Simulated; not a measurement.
# Ni3TeO6: one geometry, two states

Aim: solve Ni3TeO6 (a thin film with vacuum on both sides) from each of its saved states, at one geometry and mesh, and see which is lowest and how they differ.

Program: an electronic-structure code. Level of theory: DFT, r2SCAN, with U_eff = 5.46 eV on Ni d, plane waves, PAW. These are calculated values, not measurements.

**1. Geometry**

Cell: a = 5.132 Å, b = 5.117 Å, c = 16.118 Å, α = 90.00°, β = 90.00°, γ = 59.91°. Nearest neighbours (Å) of the first eight atoms: Te1: 3 O at 1.95 to 2.05; Ni2: 6 O at 1.95 to 2.24; Ni3: 6 O at 1.90 to 2.21; Ni4: 3 O at 2.03 to 2.19, 1 Ni at 2.87, 3 Te at 2.93 to 3.03; O5: 2 Ni at 2.03 to 2.24; O6: 2 Ni at 1.90 to 2.20; O7: 2 Ni at 2.06 to 2.15; O8: 3 Ni at 1.95 to 2.21, 1 Te at 1.99.

Coordinates:

```
Te Ni O
1.0
     5.13220    0.00000    0.00000
     2.56489    4.42719    0.00000
     0.00000    0.00000   16.11837
Te Ni O
1 3 6
Direct
  0.64570 0.65073 0.04941
  0.29594 0.30759 0.16383
  0.97604 0.96709 0.20477
  0.99032 0.98408 0.02677
  0.60908 0.99412 0.26066
  0.28728 0.62027 0.25900
  0.01986 0.30100 0.26320
  0.29180 0.96633 0.11104
  0.66650 0.29202 0.11226
  0.95765 0.67134 0.11333
```

The states: A, Ni2 up, Ni3 up, Ni4 up, O5 down, O6 down, O7 down (collinear spin); B, Ni2 up, Ni3 up, Ni4 down, O5 down, O6 down, O7 down (collinear spin). Each run reads its own saved solution as saved_state.

**2. State A: the run**

input.yaml

```yaml
crystal:
  lattice:
    - [5.1322, 0.0, 0.0]
    - [2.564894, 4.427186, 0.0]
    - [0.0, 0.0, 16.118365]
  atoms:
    - { symbol: Te, position: [0.645695, 0.650732, 0.049407], spin: 0.0 }
    - { symbol: Ni, position: [0.295942, 0.307594, 0.16383], spin: 2.0 }
    - { symbol: Ni, position: [0.976044, 0.967094, 0.204772], spin: 2.0 }
    - { symbol: Ni, position: [0.990317, 0.984076, 0.026766], spin: 2.0 }
    - { symbol: O, position: [0.609083, 0.994124, 0.26066], spin: 0.0 }
    - { symbol: O, position: [0.287275, 0.620269, 0.259003], spin: 0.0 }
    - { symbol: O, position: [0.019857, 0.301, 0.263196], spin: 0.0 }
    - { symbol: O, position: [0.291804, 0.966329, 0.111037], spin: 0.0 }
    - { symbol: O, position: [0.666502, 0.292024, 0.112258], spin: 0.0 }
    - { symbol: O, position: [0.957652, 0.671338, 0.113329], spin: 0.0 }
kpoints:
  mp_grid: { grid: [4, 4, 1], shift: [0.0, 0.0, 0.0] }
magnetization:
  spin_polarized: true
scf:
  occupations: { method: fermi_dirac }
  lower_state_search: "off"
  max_iter: 200
hamiltonian:
  pseudopotentials: { kind: paw }
  xc: r2scan
  hubbard:
    projectors: all-electron-ortho-atomic
    sites: [{ species: Ni, l: d, u_eff: 5.46 }]
basis:
  ecutwfc: 500
  fft_grid_basis: typed
output:
  forces: true
  stress: true
  eigenvalues: true
  populations: true
  elf: true
  write_potential: true
  volumetric_format: npy
  dos:
    e_range: [-12, 8]
    de: 0.05
    projected: { site_lists: { Ni: [Ni], O: [O], Te: [Te] } }
    method: { smearing: { sigma: 0.1, scheme: gaussian } }
  write_density: true
checkpoint:
  read: saved_state
```

Started as:

```console
$ dft run input.yaml --threads 2 --pin off --max-ram 5120MiB --backend cpu --events-out ev --progress --plain --runs-dir out
```

Standard output, cut to the lines that bear on the results:

```text
Warning: RAYON_NUM_THREADS=2 ignored (pool sized by the plan → 2); use --threads N
Te: projections on atomic orbitals take those of the free atom [Kr] 4d10 5s2 5p4, of charge +0.00 (hamiltonian.pseudopotentials.projection_atoms); the dataset's partial waves leave at most 7.8e-6 of an orbital's norm unspanned inside its sphere
Ni: projections on atomic orbitals take those of the free atom [Ne] 3s2 3p6 3d8 4s2, of charge +0.00 (hamiltonian.pseudopotentials.projection_atoms); the dataset's partial waves leave at most 1.6e-6 of an orbital's norm unspanned inside its sphere
O: projections on atomic orbitals take those of the free atom [He] 2s2 2p4, of charge +0.00 (hamiltonian.pseudopotentials.projection_atoms); the dataset's partial waves leave at most 1.9e-8 of an orbital's norm unspanned inside its sphere
[...]
Pseudopotentials: kind: paw
Pseudopotential: Te, paw, valence charge 16, recommended cutoff 500 eV (meta_gga), Te.paw
Pseudopotential: Ni, paw, valence charge 18, recommended cutoff 500 eV (meta_gga), Ni.paw
Pseudopotential: O, paw, valence charge 6, recommended cutoff 500 eV (meta_gga), O.paw
Functional definition: r2SCAN
[...]
Crystal: 10 atoms, lattice volume = 366.229 Å³
Basis set: ecut = 500 eV, 9343 PW (Γ), exchange–correlation on 160×160×480 points (64 copies of the dense FFT grid, shifted against one another)
Bands: 68, of which v1, the nominal top of the filled ones, is band 53 counted from 1 (52 counted from 0)
Symmetry: 1 space group operations
Space group: P1 (ITA 1), of the structure as read, at distance tolerance 7.2e-5 Å
[...]
WARN: The output density's exchange-correlation potential varies sharply where the density is thin. Do not read a vacuum level from v_tot or v_xc, or from such a field of the output density. On a cell that repeats whose density bears no net charge and no dipole along the vacuum's axis use [...]
SCF converged after 23 iterations
Magnetization: 1.8658 μB (53.9329 up, 52.0671 down)
Absolute magnetization: 8.4314 μB (∫|ρ↑−ρ↓|, with the PAW one-centre terms)
Spin contamination: 3.3691 ħ² per cell (⟨S²⟩ above its minimum at these occupations)
[...]
Free energy (F): -27923.806363 eV
[...]
E sigma→0 (E₀):  -27923.746670 eV
Entropy (-TS):   -0.119386 eV (-11.939 meV/atom)
Fermi energy:    -0.783539 eV
[...]
--- Forces (eV/Å), atoms counted from 1 ---
  atom   1  Te    -0.52142060    -0.96442988     2.29790290
  atom   2  Ni     0.73825174     0.12206842     3.73708550
  atom   3  Ni    -0.29965592     0.90342330     1.33890516
  atom   4  Ni    -0.11063663     0.35746773     0.50840345
  atom   5  O      0.40003747     0.64918110    -1.18627084
  atom   6  O     -0.36499149    -0.64813733    -0.82218447
  atom   7  O      0.10935089    -0.70641543    -1.33107618
  atom   8  O      0.67064368    -1.22004485    -1.43441089
[...]
--- Stress (GPa, compression-positive) ---
       -1.429925      -0.446653       0.513265
       -0.446760      -1.188796       0.111568
        0.513511       0.111569      -2.725227
  P = ⅓ Tr σ = -1.7813 GPa (-17.813 kbar)
--- Band table (eV; the first three rows and the last of 20) ---
[...]
Occupation matrices written to <dir>
--- Löwdin populations: 10 sites ---
  site symbol       q [e]    m [muB]
     0     Te     14.4609     0.1767
     1     Ni     16.6655     1.7595
     2     Ni     16.6462     1.7238
     3     Ni     17.3602     1.1272
     4      O      6.4772    -1.1228
     5      O      6.5099    -1.0316
     6      O      6.4903    -1.0929
     7      O      6.9295     0.0667
     8      O      6.9129     0.0894
     9      O      6.9192     0.0721
  spilling = 0.005926 (of n_electrons = 106.000000)
```

Run time: 3.9 min. Hardware: 2 threads of Arm Neoverse V1, shared host; peak memory 1.7 GiB.

**3. State A: levels and charges**

States per cell by energy window, from dos.tsv and pdos.tsv (Gaussian smearing of 0.1 eV; eV from the Fermi level):

```tsv
from	to	total	up	down	Ni d	O p	Te p
-8.0	-7.0	5.10	3.10	2.00	2.06	2.20	0.56
-7.0	-6.0	6.12	4.19	1.93	3.20	2.13	0.42
-6.0	-5.0	9.05	5.08	3.95	5.87	2.46	0.40
-5.0	-4.0	9.04	3.81	5.24	4.89	3.61	0.22
-4.0	-3.0	10.32	4.42	5.89	4.71	5.05	0.17
-3.0	-2.0	7.88	2.71	5.17	2.24	5.28	0.07
-2.0	-1.0	4.88	1.05	3.81	1.09	3.48	0.10
-1.0	0.0	3.90	3.89	0.00	0.22	3.27	0.14
0.0	1.0	2.61	1.40	1.21	0.14	1.05	0.66
1.0	2.0	3.56	2.71	0.85	0.15	2.22	0.84
2.0	3.0	3.01	2.02	0.99	0.12	1.53	0.67
3.0	4.0	2.74	0.94	1.80	0.97	0.35	0.58
4.0	5.0	4.62	0.47	4.16	3.15	0.52	0.18
```

Gathered by element (positive charge: electrons given up): Löwdin charges also hold the electrons that the projection spills.

```tsv
element	atoms	Löwdin charge (e)	sphere moment, size (μB)
Te	1	+1.54	0.03
Ni	3	+0.64 to +1.36	0.95 to 1.69
O	6	-0.93 to -0.48	0.04 to 0.98
```

Löwdin charges rest on a small set of atomic orbitals that misses 0.6 % of the electrons, so they need not add up to the cell's charge and can differ from Bader's even in sign.

Eigenvalues of the corrected shells' occupation matrices:

```tsv
atom	shell	spin	eigenvalues
Ni2	d	up	0.98 0.98 0.99 1.00 1.00
Ni2	d	down	0.11 0.12 0.99 0.99 1.00
Ni3	d	up	0.97 0.98 0.99 0.99 1.00
Ni3	d	down	0.10 0.13 1.00 1.00 1.00
Ni4	d	up	0.97 0.98 0.99 0.99 0.99
Ni4	d	down	0.04 0.92 0.98 0.99 0.99
```

The main site moments: Ni2 up, Ni3 up, Ni4 up, O5 down, O6 down, O7 down.

**4. Run from state B**

input.yaml

```yaml
crystal:
  lattice:
    - [5.1322, 0.0, 0.0]
    - [2.564894, 4.427186, 0.0]
    - [0.0, 0.0, 16.118365]
  atoms:
    - { symbol: Te, position: [0.645695, 0.650732, 0.049407] }
    - { symbol: Ni, position: [0.295942, 0.307594, 0.16383], spin: 2.0 }
    - { symbol: Ni, position: [0.976044, 0.967094, 0.204772], spin: 2.0 }
    - { symbol: Ni, position: [0.990317, 0.984076, 0.026766], spin: -2.0 }
    - { symbol: O, position: [0.609083, 0.994124, 0.26066] }
    - { symbol: O, position: [0.287275, 0.620269, 0.259003] }
    - { symbol: O, position: [0.019857, 0.301, 0.263196] }
    - { symbol: O, position: [0.291804, 0.966329, 0.111037] }
    - { symbol: O, position: [0.666502, 0.292024, 0.112258] }
    - { symbol: O, position: [0.957652, 0.671338, 0.113329] }
kpoints:
  mp_grid: { grid: [4, 4, 1], shift: [0.0, 0.0, 0.0] }
magnetization:
  spin_polarized: true
scf:
  occupations: { method: fermi_dirac }
  lower_state_search: "off"
  max_iter: 200
hamiltonian:
  pseudopotentials: { kind: paw }
  xc: r2scan
  hubbard:
    projectors: all-electron-ortho-atomic
    sites: [{ species: Ni, l: d, u_eff: 5.46 }]
basis:
  ecutwfc: 500
  fft_grid_basis: typed
output:
  forces: true
  stress: true
  eigenvalues: true
  bader: true
  populations: true
  elf: true
  write_potential: true
  volumetric_format: npy
  dos:
    e_range: [-12, 8]
    de: 0.05
    projected: { site_lists: { Ni: [Ni], O: [O], Te: [Te] } }
    method: { smearing: { sigma: 0.1, scheme: gaussian } }
  write_density: true
checkpoint:
  read: saved_state
```

Started as:

```console
$ dft run input.yaml --threads 2 --pin off --max-ram 5120MiB --backend cpu --events-out ev --progress --plain --runs-dir out
```

Standard output, cut to the lines that bear on the results:

```text
Warning: RAYON_NUM_THREADS=2 ignored (pool sized by the plan → 2); use --threads N
Te: projections on atomic orbitals take those of the free atom [Kr] 4d10 5s2 5p4, of charge +0.00 (hamiltonian.pseudopotentials.projection_atoms); the dataset's partial waves leave at most 7.8e-6 of an orbital's norm unspanned inside its sphere
Ni: projections on atomic orbitals take those of the free atom [Ne] 3s2 3p6 3d8 4s2, of charge +0.00 (hamiltonian.pseudopotentials.projection_atoms); the dataset's partial waves leave at most 1.6e-6 of an orbital's norm unspanned inside its sphere
O: projections on atomic orbitals take those of the free atom [He] 2s2 2p4, of charge +0.00 (hamiltonian.pseudopotentials.projection_atoms); the dataset's partial waves leave at most 1.9e-8 of an orbital's norm unspanned inside its sphere
[...]
[... 3 set-up lines as earlier in the session ...]
[...]
WARN: The output density's exchange-correlation potential varies sharply where the density is thin. Do not read a vacuum level from v_tot or v_xc, or from such a field of the output density. On a cell that repeats whose density bears no net charge and no dipole along the vacuum's axis use [...]
        0.513979       0.096622      -2.647115
  P = ⅓ Tr σ = -1.7699 GPa (-17.699 kbar)
--- Band table (eV; the first three rows and the last of 20) ---
[...]
Occupation matrices written to <dir>
--- Löwdin populations: 10 sites ---
  site symbol       q [e]    m [muB]
     0     Te     14.4616     0.0223
     1     Ni     16.6672     1.7568
     2     Ni     16.6458     1.7239
     3     Ni     17.3664    -1.1047
     4      O      6.4744    -1.1357
     5      O      6.5038    -1.0495
     6      O      6.4878    -1.1031
     7      O      6.9310     0.0047
     8      O      6.9145    -0.0393
     9      O      6.9208    -0.0013
  spilling = 0.005913 (of n_electrons = 106.000000)
--- Bader charges: 10 sites ---
  site symbol  charge [e]  shift [e]    m [muB]
     0     Te      1.8025     0.0095    -0.0108
     1     Ni      1.3797     0.0047     1.7788
     2     Ni      1.3906     0.0051     1.7328
     3     Ni      0.5320     0.0016    -1.1348
     4      O     -0.5263     0.0013    -1.1237
     5      O     -0.5594     0.0025    -1.0395
     6      O     -0.5410     0.0014    -1.0907
     7      O     -1.1765     0.0063     0.0078
     8      O     -1.1356     0.0037    -0.0305
     9      O     -1.1661     0.0059    -0.0028
  estimated error of the sums over rays = 3.0e-4 e
```

Run time: 4.6 min. Hardware: 2 threads of Arm Neoverse V1, shared host; peak memory 1.8 GiB.

**5. State B: levels and charges**

Counts of states in windows (eV from the Fermi level; Gaussian smearing of 0.1 eV), total and projected:

```tsv
from	to	total	up	down	Ni d	O p	Te p
-8.0	-7.0	4.88	2.87	2.01	2.00	2.08	0.54
-7.0	-6.0	6.07	3.75	2.32	3.10	2.16	0.44
-6.0	-5.0	9.14	5.12	4.03	5.85	2.55	0.44
-5.0	-4.0	8.79	3.20	5.59	4.71	3.55	0.22
-4.0	-3.0	10.17	3.60	6.59	4.71	4.91	0.18
-3.0	-2.0	8.24	3.16	5.08	2.54	5.35	0.07
-2.0	-1.0	5.42	2.04	3.38	1.26	3.84	0.10
-1.0	0.0	4.05	3.57	0.49	0.29	3.25	0.19
0.0	1.0	2.15	1.40	0.75	0.10	0.95	0.48
1.0	2.0	3.83	2.97	0.86	0.18	2.28	0.97
2.0	3.0	2.98	2.01	0.97	0.13	1.53	0.65
3.0	4.0	2.05	0.93	1.13	0.37	0.29	0.59
4.0	5.0	4.97	1.13	3.85	3.72	0.58	0.20
```

By element, from the tables in the log (a charge is positive for electrons lost): Löwdin charges also hold the electrons that the projection spills.

```tsv
element	atoms	Bader charge (e)	Bader volume (Å³)	Löwdin charge (e)	Bader moment, size (μB)
Te	1	+1.80	26.9	+1.54	0.01
Ni	3	+0.53 to +1.39	9.2 to 21.6	+0.63 to +1.36	1.13 to 1.78
O	6	-1.18 to -0.53	12.2 to 16.9	-0.93 to -0.47	0.00 to 1.12
```

The Löwdin projection spills 0.6 % of the electrons and depends on the orbitals chosen; where it disagrees with Bader's partition, neither is an observable.

Occupation eigenvalues of the Hubbard shells:

```tsv
atom	shell	spin	eigenvalues
Ni2	d	up	0.98 0.98 0.99 1.00 1.00
Ni2	d	down	0.11 0.12 0.99 0.99 1.00
Ni3	d	up	0.97 0.98 0.99 0.99 1.00
Ni3	d	down	0.10 0.13 1.00 1.00 1.00
Ni4	d	up	0.04 0.93 0.98 0.99 0.99
Ni4	d	down	0.96 0.98 0.99 0.99 0.99
```

The main site moments: Ni2 up, Ni3 up, Ni4 down, O5 down, O6 down, O7 down.

**6. Comparison**

```tsv
state	free energy (meV/atom)	largest site moment (μB)	size of the net moment (μB/cell)	gap (eV)	pressure (GPa)	largest force (eV/Å)	SCF cycles
A	1.8	1.69	1.87	narrow gap	-1.8	3.81	23
B	0.0	1.69	0.91	metal	-1.8	3.77	22
```

**Reading.** State B wins by 1.8 meV per atom over A. They differ in kind: A is a narrow gap, B is a metal. The atoms are far from rest (forces to 3.8 eV/Å), so order and character hold for this geometry alone. Every run converged, so convergence alone does not show that a state is the lowest.

Limits of this run: the exchange-correlation potential is rough where the density is thin; the k mesh is coarse for a cell without a gap; the gap is not wide against the smearing; stress is the mean over slab and vacuum.
